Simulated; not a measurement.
input.yaml

```yaml
crystal:
  lattice:
    - [0.0, 2.453382946, 2.453382946]
    - [2.453382946, 0.0, 2.453382946]
    - [2.453382946, 2.453382946, 0.0]
  atoms:
    - { symbol: Bi, position: [0.0, 0.0, 0.0] }
hamiltonian:
  xc: lda
  pseudopotentials:
    kind: paw_fr
    paw:
      Bi: "pseudopotentials/Bi.paw"
basis:
  ecutwfc: 420
  fft_grid_basis: typed
kpoints:
  mp_grid: { grid: [11, 11, 11], shift: [0, 0, 0] }
magnetization:
  noncollinear: true
  spin_orbit: true
scf:
  occupations: { method: fermi_dirac, width: 0.1 }
```

Terminal output

```
Warning: the record states the generating functional pbe (its physics header spells it `PBE`), which answers neither for hamiltonian.xc's functional nor for the lda family's — results may be inconsistent (PPs are generated against a specific XC)
Engine: dft, x86_64-unknown-linux-gnu
Pseudopotentials: kind: paw_fr
Pseudopotential: Bi, paw_fr, valence charge 15, recommended cutoff 420 eV (normal) 
Functional definition: SPW92
  exchange = slater_x
  correlation = pw_c
non-collinear run that drives no moment, with spin-orbit: no starting moment large enough to seed its density (crystal.atoms[].spin), no starting occupations that ask for one, no magnetisation constraint and no magnetic field, so the semilocal B_xc is pinned to zero
Crystal: 1 atoms, lattice volume = 29.534 Å³
Basis set: ecut = 420 eV, 561 PW (Γ)
Bands: 24, of which v1, the nominal top of the filled ones, is band 15 counted from 1 (14 counted from 0)
Symmetry: 48 space group operations + 48 with time reversal
Magnetic group: BNS 225.117 (UNI 1619), of the structure as read, at distance tolerance 3.1e-5 Å
k-points: 56 of 1331
Projection manifold: j_resolved (fully-relativistic pseudo-atomic orbitals)
Non-local potential: Bi, projectors of the file, l = 0: 2, l = 1: 4, l = 2: 4, l = 3: 4
PAW form: soft (Blöchl's): semilocal exchange-correlation on the pseudo side does not see the compensation charge
PAW frozen core: Bi, regenerated for the run's functional, and the local potential with it (the file was generated under x = pbe(κ = 0.804, μ = 0.2195149727645171), c = pbe(β = 0.06672455060314922))
PAW one-centre angular grid: Bi, 590 points (default); XC on 64 Gauss nodes
Initial density: superposition of atomic densities (chi_scale 0.1, normalization cell)
Initial wavefunctions: pseudopotential atomic-orbital guess
Functional: x = slater, c = lda
SCF iter   1: F=—  HF=-12125.668807 eV  |F-HF|=—  |Δ(HF+E_count)|=         —  Δρ=4.62e-3  dr2=6.16e-3  dr2_m=0.00e0 (ungated)  ethr=3.10e-3  |M|=0.00e0 ∫|m|=0.00e0 μB  |m|>n=0.0e0 m-floor=0.0e0 τ_xc=0.0e0  β_m=0.30  ⟨swp⟩=7.9  Hψ=4063  notcnv=0  defer=46
SCF iter   2: F=—  HF=-12125.667443 eV  |F-HF|=—  |Δ(HF+E_count)|=   1.36e-3  Δρ=3.60e-3  dr2=4.05e-3  dr2_m=0.00e0 (ungated)  ethr=4.11e-5  |M|=0.00e0 ∫|m|=0.00e0 μB  |m|>n=0.0e0 m-floor=0.0e0 τ_xc=0.0e0  β_m=0.62  ⟨swp⟩=1.2  Hψ=909  notcnv=0  defer=90
SCF iter   3: F=—  HF=-12125.666483 eV  |F-HF|=—  |Δ(HF+E_count)|=   9.60e-4  Δρ=1.40e-3  dr2=5.05e-4  dr2_m=0.00e0 (ungated)  ethr=2.70e-5  |M|=0.00e0 ∫|m|=0.00e0 μB  |m|>n=0.0e0 m-floor=0.0e0 τ_xc=0.0e0  β_m=0.71  ⟨swp⟩=2.0  Hψ=1006  notcnv=0  defer=90
SCF iter   4: F=—  HF=-12125.666220 eV  |F-HF|=—  |Δ(HF+E_count)|=   2.63e-4  Δρ=2.89e-4  dr2=3.17e-5  dr2_m=0.00e0 (ungated)  ethr=3.37e-6  |M|=0.00e0 ∫|m|=0.00e0 μB  |m|>n=0.0e0 m-floor=0.0e0 τ_xc=0.0e0  β_m=0.69  ⟨swp⟩=2.0  Hψ=1008  notcnv=0  defer=90
SCF iter   5: F=—  HF=-12125.666211 eV  |F-HF|=—  |Δ(HF+E_count)|=   9.10e-6  Δρ=1.50e-4  dr2=8.36e-6  dr2_m=0.00e0 (ungated)  ethr=2.11e-7  |M|=0.00e0 ∫|m|=0.00e0 μB  |m|>n=0.0e0 m-floor=0.0e0 τ_xc=0.0e0  β_m=0.84  ⟨swp⟩=2.0  Hψ=883  notcnv=0  defer=90
SCF iter   6: F=—  HF=-12125.666207 eV  |F-HF|=—  |Δ(HF+E_count)|=   3.60e-6  Δρ=4.32e-5  dr2=6.25e-7  dr2_m=0.00e0 (ungated)  ethr=5.57e-8  |M|=0.00e0 ∫|m|=0.00e0 μB  |m|>n=0.0e0 m-floor=0.0e0 τ_xc=0.0e0  β_m=0.92  ⟨swp⟩=2.8  Hψ=1069  notcnv=0  defer=90
SCF iter   7: F=-12125.666207 eV  HF=-12125.666207 eV  |F-HF|=7.65e-9  |Δ(HF+E_count)|=   3.13e-7  Δρ=4.73e-6  dr2=8.15e-9  dr2_m=0.00e0 (ungated)  ethr=6.67e-10  |M|=0.00e0 ∫|m|=0.00e0 μB  |m|>n=0.0e0 m-floor=0.0e0 τ_xc=0.0e0  ⟨swp⟩=3.0  Hψ=1475  notcnv=0
SCF 1 converged in 7 iterations: F = -12125.666207 eV  dr2 = 8.15e-9
SCF converged after 7 iterations
Magnetization: |M| = 0.0000 μB,  M = (+0.0000, +0.0000, +0.0000) μB
Absolute magnetization: 0.0000 μB (∫|m|)
  site 0: m = (+0.0000, +0.0000, +0.0000) μB, |m| = 0.0000 μB  (R = 1.43 Å)
Free energy (F): -12125.666207 eV
Harris-Foulkes:  -12125.666207 eV  (|F-HF|=7.65e-9)
Internal energy: -12125.645523 eV  (E = F + TS)
E sigma→0 (E₀):  -12125.655865 eV
Entropy (-TS):   -0.020684 eV (-20.684 meV/atom)
Fermi energy:    12.178726 eV
--- Per-component energies (eV) ---
  E_band       = -71.831285
  E_kinetic    = 305.731831
  E_local      = -1368.545532  (includes V_loc(G=0)·N_el)
  E_nonlocal   = 564.933553
  E_hartree    = 431.273284
  E_xc         = -151.756860
  E_vxc        = -146.001773  (∫ρ·V_xc dr)
  E_paw        = -10393.623116  (= ΣΔE_a)
  E_vpaw       = -290.499138  (= ΣTr[D̂ρ^β])
  E_aug_tail   = -0.000460  (compensation charges beyond the density's cutoff)
  E_ewald      = -1513.684138
  E_core_change = 0.025915  (= ΣΔE_core)
  E_smearing   = -0.020684  (= −TS)
  E_closure    = -0.000000  (closes the sum)
  Σ components = -12125.666207   (vs F -12125.666207, Δ=0.00e0)
```

The run behind this took 1.2 s on 2 threads of AMD EPYC 9R45 (Zen 5). The host was shared, so the time is rough. The program was a development build.
